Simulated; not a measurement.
# Ge: what a guessed cell relaxes into, part 2 of 2

Aim: relax a trial structure of Ge and see where it ends.

DFT PBE, scalar-relativistic, plane waves, PAW. The steps go on from the part before.

### 4 Relaxation on the finer mesh

The end of the coarse run is made exact in the group found at a tolerance of 0.06 Å and reduced to its primitive cell, now 1 atoms.

Input file input.yaml:

```yaml
crystal:
  lattice:
    - [-1.4733396233, 1.4733396233, 2.2373020318]
    - [1.4733396233, -1.4733396233, 2.2373020318]
    - [1.4733396233, 1.4733396233, -2.2373020318]
  atoms:
    - { symbol: Ge, position: [0.0, 0.0, 0.0] }
basis:
  ecutwfc: 420
kpoints:
  mp_grid: { grid: [26, 26, 26] }
hamiltonian:
  xc: pbe
scf:
  occupations: { method: gaussian, width: 0.1 }
output:
  forces: true
  stress: true
  eigenvalues: true
  write_density: true
  write_potential: true
  elf: true
  volumetric_format: npy
relax:
  adjacent_minimum: "off"
  f_tol: 0.01
  max_steps: 80
  cell: { stress_tol: 0.05 }
```

On the command line:

```
dft run input.yaml --threads 1 --pin off --max-ram 2048MiB --backend cpu --events-out ev --progress --plain --runs-dir out
```

The log of the run:

```text
Warning: RAYON_NUM_THREADS=1 ignored (pool sized by the plan → 1); use --threads N
Engine: dft, aarch64-unknown-linux-gnu
Pseudopotentials: kind: paw
Pseudopotential: Ge, paw, valence charge 14, recommended cutoff 420 eV (normal), Ge.paw
Functional definition: PBE
  parameter kappa = 0.804
  parameter beta = 0.06672455060314922
  exchange = pbe_x(kappa = kappa, mu = beta*pi^2/3)
  correlation = pbe_c(beta = beta)
Crystal: 1 atoms, lattice volume = 19.426 Å³
Basis set: ecut = 420 eV, 371 PW (Γ), exchange–correlation on 48×48×48 points (8 copies of the dense FFT grid, shifted against one another)
Bands: 11, of which v1, the nominal top of the filled ones, is band 7 counted from 1 (6 counted from 0)
Symmetry: 16 space group operations
Space group: I4/mmm (ITA 139), of the structure as read, at distance tolerance 2.7e-5 Å
k-points: 1330 of 17576
Non-local potential: Ge, projectors of the file, l = 0: 2, l = 1: 2, l = 2: 3, l = 3: 1
PAW form: soft (Blöchl's): semilocal exchange-correlation on the pseudo side does not see the compensation charge
PAW one-centre angular grid: Ge, 590 points (default); XC on 64 Gauss nodes
Initial density: superposition of atomic densities (neutral atoms: chi_scale 0, normalization atom), corrected by the library's trained network
Initial wavefunctions: pseudopotential atomic-orbital guess
Functional: x = pbe(κ = 0.804, μ = 0.2195149727645171), c = pbe(β = 0.06672455060314922)
SCF iter   1: F=—  HF=-4294.655412 eV  |F-HF|=—  |Δ(HF+E_count)|=         —  Δρ=9.51e-4  dr2=1.53e-4  ethr=1.77e-3  ⟨swp⟩=5.0  Hψ=83410  notcnv=0
preconditioner: auto → none  [metal: Δε(μ)=0.010 eV  Ē_g=26.848 eV  σ=0.100 eV  W_gap=0.06  n_scr=8 (ndim 8)  ℏωp=31.5 eV  f_vac=0.000  D(μ)=0.45/eV (n_scr^D=0)  sad-step TF]
SCF iter   2: F=—  HF=-4294.655247 eV  |F-HF|=—  |Δ(HF+E_count)|=   1.65e-4  Δρ=6.26e-4  dr2=6.31e-5  ethr=1.09e-6  ⟨swp⟩=2.0  Hψ=33281  notcnv=0
SCF iter   3: F=—  HF=-4294.655253 eV  |F-HF|=—  |Δ(HF+E_count)|=   5.54e-6  Δρ=1.97e-4  dr2=6.71e-6  ethr=4.50e-7  ⟨swp⟩=2.1  Hψ=23777  notcnv=0
SCF iter   4: F=—  HF=-4294.655254 eV  |F-HF|=—  |Δ(HF+E_count)|=   1.28e-6  Δρ=4.32e-5  dr2=3.62e-7  ethr=4.80e-8  ⟨swp⟩=2.3  Hψ=22028  notcnv=0
iter 5 did not close the SCF: its close was put off for the readings that it lacked (scf_convergence_deferred on its scf_iter line)
SCF iter   5: F=-4294.655254 eV  HF=-4294.655254 eV  |F-HF|=9.09e-11  |Δ(HF+E_count)|=   2.28e-7  Δρ=3.93e-6  dr2=1.43e-9  ethr=2.59e-9  ⟨swp⟩=2.0  Hψ=23640  notcnv=0
SCF iter   6: F=-4294.655254 eV  HF=-4294.655254 eV  |F-HF|=2.46e-11  |Δ(HF+E_count)|=   1.25e-9  Δρ=7.42e-7  dr2=6.91e-11  ethr=1.02e-11  ⟨swp⟩=4.4  Hψ=67132  notcnv=0
SCF 1 converged in 6 iterations: F = -4294.655254 eV  dr2 = 6.91e-11
relax step   1: F+E_penalty+E_count = -4294.65525358 eV  Δ(F+E_penalty+E_count) = +0.000e0 eV  max|allowed force component| = 0.000e0 eV/Å  Δτ_max = 0.0000 Å  P = +0.325 GPa  Ω = 19.426 Å³  (6 SCF iters, dr2 threshold 1.00e-7 eV, accepted)
Crystal: 1 atoms, lattice volume = 19.552 Å³
Initial density: handed on by an earlier stage of this run
Initial wavefunctions: those handed on with the density
iter 1 solved again at ethr=5.64e-9 eV; its pass at ethr=3.10e-3 eV (dr2=7.89e-7 eV) is discarded
SCF iter   1: F=—  HF=-4294.655321 eV  |F-HF|=—  |Δ(HF+E_count)|=         —  Δρ=9.46e-5  dr2=1.16e-6  ethr=5.64e-9  ⟨swp⟩=2.7  Hψ=110048  notcnv=0
preconditioner: auto → none  [metal: Δε(μ)=0.022 eV  Ē_g=26.808 eV  σ=0.100 eV  W_gap=0.13  n_scr=8 (ndim 8)  ℏωp=31.4 eV  f_vac=0.000  D(μ)=0.46/eV (n_scr^D=0)]
SCF iter   2: F=—  HF=-4294.655323 eV  |F-HF|=—  |Δ(HF+E_count)|=   1.92e-6  Δρ=4.90e-5  dr2=2.31e-7  ethr=5.64e-9  ⟨swp⟩=2.8  Hψ=22375  notcnv=0
SCF iter   3: F=-4294.655323 eV  HF=-4294.655323 eV  |F-HF|=2.06e-8  |Δ(HF+E_count)|=   1.67e-7  Δρ=5.85e-6  dr2=5.68e-9  ethr=7.14e-10  ⟨swp⟩=7.4  Hψ=82350  notcnv=0
SCF 2 converged in 3 iterations: F = -4294.655323 eV  dr2 = 5.68e-9
relax step   2: F+E_penalty+E_count = -4294.65532315 eV  Δ(F+E_penalty+E_count) = -6.958e-5 eV  max|allowed force component| = 0.000e0 eV/Å  Δτ_max = 0.0000 Å  P = -0.087 GPa  Ω = 19.552 Å³  energy of the carried Pulay correction = -2.496e-5 eV  (3 SCF iters, dr2 threshold 1.00e-7 eV, accepted)
Crystal: 1 atoms, lattice volume = 19.526 Å³
iter 1 solved again at ethr=1.87e-10 eV; its pass at ethr=3.10e-3 eV (dr2=2.62e-8 eV) is discarded
SCF iter   1: F=—  HF=-4294.655334 eV  |F-HF|=—  |Δ(HF+E_count)|=         —  Δρ=1.87e-5  dr2=3.38e-8  ethr=1.87e-10  ⟨swp⟩=3.0  Hψ=111831  notcnv=0
preconditioner: auto → none  [metal: Δε(μ)=0.020 eV  Ē_g=26.813 eV  σ=0.100 eV  W_gap=0.11  n_scr=8 (ndim 8)  ℏωp=31.4 eV  f_vac=0.000  D(μ)=0.46/eV (n_scr^D=0)]
SCF iter   2: F=-4294.655336 eV  HF=-4294.655336 eV  |F-HF|=1.04e-9  |Δ(HF+E_count)|=   1.66e-6  Δρ=8.25e-6  dr2=8.07e-9  ethr=1.52e-10  ⟨swp⟩=5.0  Hψ=65195  notcnv=0
SCF 3 converged in 2 iterations: F = -4294.655336 eV  dr2 = 8.07e-9
relax step   3: F+E_penalty+E_count = -4294.65533581 eV  Δ(F+E_penalty+E_count) = -1.265e-5 eV  max|allowed force component| = 0.000e0 eV/Å  Δτ_max = 0.0000 Å  P = -0.003 GPa  Ω = 19.526 Å³  energy of the carried Pulay correction = -1.972e-5 eV  (2 SCF iters, dr2 threshold 2.13e-8 eV, accepted)
Initial wavefunctions: pseudopotential atomic-orbital guess (no wavefunctions were taken with the density)
iter 1 solved again at ethr=3.06e-8 eV; its pass at ethr=3.10e-3 eV (dr2=4.28e-6 eV) is discarded
SCF iter   1: F=—  HF=-4294.655354 eV  |F-HF|=—  |Δ(HF+E_count)|=         —  Δρ=8.50e-6  dr2=7.66e-9  ethr=3.06e-8  ⟨swp⟩=3.0  Hψ=117475  notcnv=0
SCF iter   2: F=—  HF=-4294.655356 eV  |F-HF|=—  |Δ(HF+E_count)|=   1.50e-6  Δρ=5.36e-6  dr2=2.01e-9  ethr=5.47e-11  ⟨swp⟩=2.0  Hψ=23274  notcnv=0
SCF iter   3: F=—  HF=-4294.655356 eV  |F-HF|=—  |Δ(HF+E_count)|=   2.37e-9  Δρ=9.24e-7  dr2=1.15e-10  ethr=1.43e-11  ⟨swp⟩=2.0  Hψ=21288  notcnv=0
SCF iter   4: F=-4294.655356 eV  HF=-4294.655356 eV  |F-HF|=1.82e-12  |Δ(HF+E_count)|=  1.73e-11  Δρ=8.19e-8  dr2=1.25e-12  ethr=1.00e-12  ⟨swp⟩=3.0  Hψ=61592  notcnv=0
SCF 4 converged in 4 iterations: F = -4294.655356 eV  dr2 = 1.25e-12
relax step   4: F+E_penalty+E_count = -4294.65535564 eV  Δ(F+E_penalty+E_count) = -1.983e-5 eV  max|allowed force component| = 0.000e0 eV/Å  Δτ_max = 0.0000 Å  P = -0.003 GPa  Ω = 19.526 Å³  stress off target by 1.28e-2 GPa  SCF on the basis re-selected at this cell (its energy is not comparable with the rows above)  (4 SCF iters)
basis re-selected at this cell: Δ(F+E_penalty+E_count) = -1.983e-5 eV, ΔP = -0.000 GPa vs the last step (what re-selecting the basis moved, of the pressure what is left beyond the Pulay correction that the steps carried, after the strain that the cell walked since its last selection, with what the two solves' SCF thresholds leave and, on support functions, any second-order correction that the steps lacked; it is no measure of the basis error at this ecutwfc). This SCF's stress stands 1.28e-2 GPa from its target on what of the cell is left free (relax.cell.stress_tol is 5.00e-2 GPa) and its largest allowed force component is 0.00e0 eV/Å (relax.f_tol is 1.00e-2 eV/Å): within both
SCF converged after 4 iterations
Free energy (F): -4294.655356 eV
Harris-Foulkes:  -4294.655356 eV  (|F-HF|=1.82e-12)
Internal energy: -4294.653070 eV  (E = F + TS)
E sigma→0 (E₀):  -4294.654213 eV
Entropy (-TS):   -0.002286 eV (-2.286 meV/atom)
Fermi energy:    10.677733 eV
--- Per-component energies (eV) ---
  E_band       = -119.360556
  E_kinetic    = 109.769919
  E_local      = -2154.733510  (includes V_loc(G=0)·N_el)
  E_nonlocal   = 414.664092
  E_hartree    = 940.295327
  E_xc         = -75.464290
  E_vxc        = -64.311258  (∫ρ·V_xc dr)
  E_paw        = -2015.747891  (= ΣΔE_a)
  E_vpaw       = -305.340758  (= ΣTr[D̂ρ^β])
  E_aug_tail   = 0.000343  (compensation charges beyond the density's cutoff)
  E_ewald      = -1513.437059
  E_smearing   = -0.002286  (= −TS)
  E_closure    = -0.000000  (closes the sum)
  Σ components = -4294.655356   (vs F -4294.655356, Δ=0.00e0)
--- Forces (eV/Å), atoms counted from 1 ---
  atom   1  Ge     0.00000000     0.00000000     0.00000000
  max |Σ_I F_I| component: 1.06e-30 eV/Å
--- Stress (GPa, compression-positive) ---
       -0.010937      -0.000000      -0.000000
       -0.000000      -0.010937       0.000000
       -0.000000       0.000000       0.012809
  P = ⅓ Tr σ = -0.0030 GPa (-0.030 kbar)
--- Band table (eV; the first three rows and the last of 1330) ---
  k-point 0: bands = ["-14.1219", "-14.0970", "-14.0970", "-14.0795", "-14.0443", "-2.2817", "19.2442", "19.2863", "19.2863", "24.0456", "24.6340"]
  k-point 1: bands = ["-14.1200", "-14.0979", "-14.0960", "-14.0790", "-14.0449", "-2.2314", "18.9948", "19.0226", "19.0919", "23.8294", "24.4181"]
  k-point 2: bands = ["-14.1146", "-14.1003", "-14.0928", "-14.0776", "-14.0468", "-2.0807", "18.3061", "18.4651", "18.5709", "22.7681", "25.3481"]
  k-point 1329: bands = ["-14.1633", "-14.1281", "-14.0162", "-14.0123", "-14.0123", "4.1787", "6.0379", "13.9533", "13.9533", "17.8075", "17.8491"]
--- Relaxed structure (3 steps of the walk, 3 accepted, 1 SCFs on fresh bases) ---
  F+E_penalty+E_count = -4294.65535564 eV   max|allowed force component| = 0.000e0 eV/Å   (the final SCF, on the basis selected at the relaxed cell)
  cell:  # Å, volume = 19.5257 Å³
    - [-1.4754379291181696, 1.4754379291181696, 2.2423524406206887]
    - [1.4754379291181696, -1.4754379291181696, 2.2423524406206887]
    - [1.4754379291181696, 1.4754379291181696, -2.2423524406206887]
  atoms:
    - { symbol: Ge, position: [0.0, 0.0, 0.0] }
```

Run time: 70 s. Hardware: 1 thread of Arm Neoverse V2, shared host; peak memory 0.61 GiB.

Relaxation path:

```
step  energy from step 1 (eV/cell)  largest force component (eV/Å)  pressure (GPa)  volume (Å³)
   1                        0.0000                          0.0000            0.33        19.43
   2                       -0.0001                          0.0000           -0.09        19.55
   3                       -0.0001                          0.0000            0.00        19.53
   4                       -0.0001                          0.0000            0.00        19.53
```

Step 1 is the start. Step 4 repeats the geometry before it on a plane-wave basis chosen anew for that cell, so its energy need not be comparable with the rows above.

Lengths and angles in the start's conventional setting:

|  | before | after | change |
| --- | --- | --- | --- |
| a (Å) | 2.947 | 2.951 | +0.1 % |
| b (Å) | 2.947 | 2.951 | +0.1 % |
| c (Å) | 4.475 | 4.485 | +0.2 % |
| volume (Å³/atom) | 19.43 | 19.53 | +0.5 % |
| shortest distance (Å) | 2.947 | 2.951 | +0.1 % |
| space group (0.01 Å) | I4/mmm | I4/mmm | same |

Forces and stress were held to the start's 16 operations: a distortion of lower symmetry was not tested.

Axes a, b and c in the maps are those of this run's conventional cell (a, b, c = 2.951, 2.951, 4.485 Å).

Density in a lattice plane of the grid's cell (edges 2.95 and 4.48 Å, at 0.000 of the third edge), which holds Ge.

Ten even steps from ' ' (0.07 e/Å³) to '@' (56.41 e/Å³):
```
++--..                      ..--
....                          ..
                                
                                
                                
                                
                                
                                
                                
                                
                                
                                
                                
                                
                                
                                
                                
....                          ..
++--..                      ..--
@@**::                      ::**
```
Columns run along the first of these edges and rows up along the second, over one cell in 16 and 20 even steps from the bottom left corner. Atoms in the plane (fractional): Ge at (0.00, 0.00).

ELF in the same plane.

Ten even steps from ' ' (0.02) to '@' (0.44):
```
    ..++%%@@@@@@%%@@@@@@%%++..  
::::++##@@@@@@%%##%%@@@@@@##++::
**##%%@@@@@@@@##**##@@@@@@@@%%##
@@@@@@@@@@%%##**++**##%%@@@@@@@@
@@@@@@@@%%**++++++++++**%%@@@@@@
######**++++++++++++++++++**####
==========++++******++++========
::::----==++**######**++==----::
..::::--++**##%%%%%%##**++--::::
..::::--++**##%%%%%%##**++--::::
..::::--++**##%%%%%%##**++--::::
::::----==++**######**++==----::
==========++++******++++========
######**++++++++++++++++++**####
@@@@@@@@%%**++++++++++**%%@@@@@@
@@@@@@@@@@%%##**++**##%%@@@@@@@@
**##%%@@@@@@@@##**##@@@@@@@@%%##
::::++##@@@@@@%%##%%@@@@@@##++::
    ..++%%@@@@@@%%@@@@@@%%++..  
**    ==%%@@@@@@%%@@@@@@%%==    
```
Columns run along the first of these edges and rows up along the second, over one cell in 16 and 20 even steps from the bottom left corner. Atoms in the plane (fractional): Ge at (0.00, 0.00).

Both are smooth fields of the valence electrons: close to the nuclei they are not physical.

### 5 A further run, with the input changed

Input file input.yaml:

```yaml
crystal:
  lattice:
    - [-1.18035034, 1.18035034, 1.79388195]
    - [1.18035034, -1.18035034, 1.79388195]
    - [1.18035034, 1.18035034, -1.79388195]
  atoms:
    - { symbol: Ge, position: [0.0, 0.0, 0.0] }
basis:
  ecutwfc: 420
kpoints:
  mp_grid: { grid: [26, 26, 26] }
hamiltonian:
  xc: pbe
scf:
  occupations: { method: gaussian, width: 0.1 }
  max_iter: 50
output:
  forces: true
  eigenvalues: true
  stress: true
```

On the command line:

```
dft run input.yaml --threads 1 --pin off --max-ram 2048MiB --backend cpu --events-out ev --progress --plain --runs-dir out
```

The log of the run (excerpt; [...] marks lines left out):

```text
Warning: RAYON_NUM_THREADS=1 ignored (pool sized by the plan → 1); use --threads N
[...]
[... 3 set-up lines as earlier in the session ...]
[...]
Crystal: 1 atoms, lattice volume = 9.997 Å³
Basis set: ecut = 420 eV, 177 PW (Γ), exchange–correlation on 36×36×36 points (8 copies of the dense FFT grid, shifted against one another)
Bands: 11, of which v1, the nominal top of the filled ones, is band 7 counted from 1 (6 counted from 0)
[... 1 set-up line as earlier in the session ...]
Space group: I4/mmm (ITA 139), of the structure as read, at distance tolerance 2.2e-5 Å
k-points: 1330 of 17576
[...]
SCF iter   1: F=—  HF=-4291.614781 eV  |F-HF|=—  |Δ(HF+E_count)|=         —  Δρ=7.33e-3  dr2=4.17e-3  ethr=1.77e-3  ⟨swp⟩=5.0  Hψ=77562  notcnv=0
[...]
SCF iter   6: F=-4291.613220 eV  HF=-4291.613220 eV  |F-HF|=3.61e-8  |Δ(HF+E_count)|=   1.65e-7  Δρ=1.95e-5  dr2=1.84e-8  ethr=7.14e-10  ⟨swp⟩=4.9  Hψ=60748  notcnv=0
[...]
SCF converged after 6 iterations
Free energy (F): -4291.613220 eV
[...]
E sigma→0 (E₀):  -4291.612433 eV
Entropy (-TS):   -0.001574 eV (-1.574 meV/atom)
Fermi energy:    24.421514 eV
[...]
--- Forces (eV/Å), atoms counted from 1 ---
  atom   1  Ge     0.00000000     0.00000000     0.00000000
[...]
--- Stress (GPa, compression-positive) ---
      189.824114       0.000000      -0.000000
        0.000000     189.824114      -0.000000
        0.000000      -0.000000     186.612869
  P = ⅓ Tr σ = 188.7537 GPa (1887.537 kbar)
--- Band table (eV; the first three rows and the last of 1330) ---
  k-point 0: bands = ["-1.7745", "-1.6044", "-1.6044", "-1.4452", "-1.2726", "3.7091", "40.9678", "40.9678", "41.3007", "41.7584", "43.0551"]
[...]
```

Run time: 8.8 s. Hardware: 1 thread of Arm Neoverse V2, shared host; peak memory 0.43 GiB.

### 6 A look at that input

The program finished normally. It gives a pressure of 189 GPa, far from the sound run.

The structure is squeezed far below its natural size. The shortest distance in the input is 2.36 Å.

The cure: use the intended lattice or bond lengths.

```
    run     ending  energy change  pressure (GPa)  gap (eV)  force (eV/Å)  cycles   time
 step 4  converged              0             0.0      0.00          0.00       -   70 s
altered  converged  +3.04 eV/atom           188.8      0.00          0.00       6  8.8 s
```

Changing the structure moves the energy by +3.04 eV/atom, and the pressure goes from 0.0 to 188.8 GPa.

### 7 What came out

This closing draws on all 2 parts. Changes of volume or cell count from the first structure of part 1.

```
                              quantity                                                                      value
symmetry at the end (tolerance 0.05 Å)                                               space group I4/mmm (No. 139)
                     conventional cell  a = 2.951 Å, b = 2.951 Å, c = 4.485 Å, α = 90.00°, β = 90.00°, γ = 90.00°
                                volume                                                              19.53 Å³/atom
        energy over the standard state                                                              +0.33 eV/atom
                       gap on the mesh                                                               none (metal)
```

What this shows: The symmetry goes from space group P4/nmm (No. 129) to space group I4/mmm (No. 139), and the volume per atom shrinks by 16.8 % from the first guess. It lies above the element's standard state, so it is metastable at best. No finished test with a distortion of lower symmetry is shown, so the end may be a saddle point.
